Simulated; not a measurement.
**Equation of state of copper, dhcp**

Level of theory: DFT, RPBE, plane waves (420 eV) with PAW, scalar-relativistic. (PAW data from PBE, frozen cores regenerated.)

The cell is scaled uniformly from the relaxed one, with fractional coordinates and shape fixed. Energies are extrapolated to zero smearing, pressures are those at the given smearing. Magnetic state: spin not included.

```csv
V (Å³/atom),E − E₀ (meV/atom),P (GPa)
10.915,88.8,21.79
11.411,36.0,12.70
11.907,8.2,5.58
12.403,0.0,0.00
12.899,7.1,-4.38
13.396,26.2,-7.80
13.892,54.7,-10.45
```

Problem. Fit a third-order Birch-Murnaghan equation.

Solution. V₀ = 12.40 Å³/atom, B₀ = 123 GPa, B₀′ = 5.1.

Run times: 7 timed runs behind this (RPBE equation of state; inputs of 4 atoms) needed 3.9 to 7.2 s of wall time each (median 4.5 s), on 2 threads of Arm Neoverse V1. The hosts were shared, and the program was a development build.
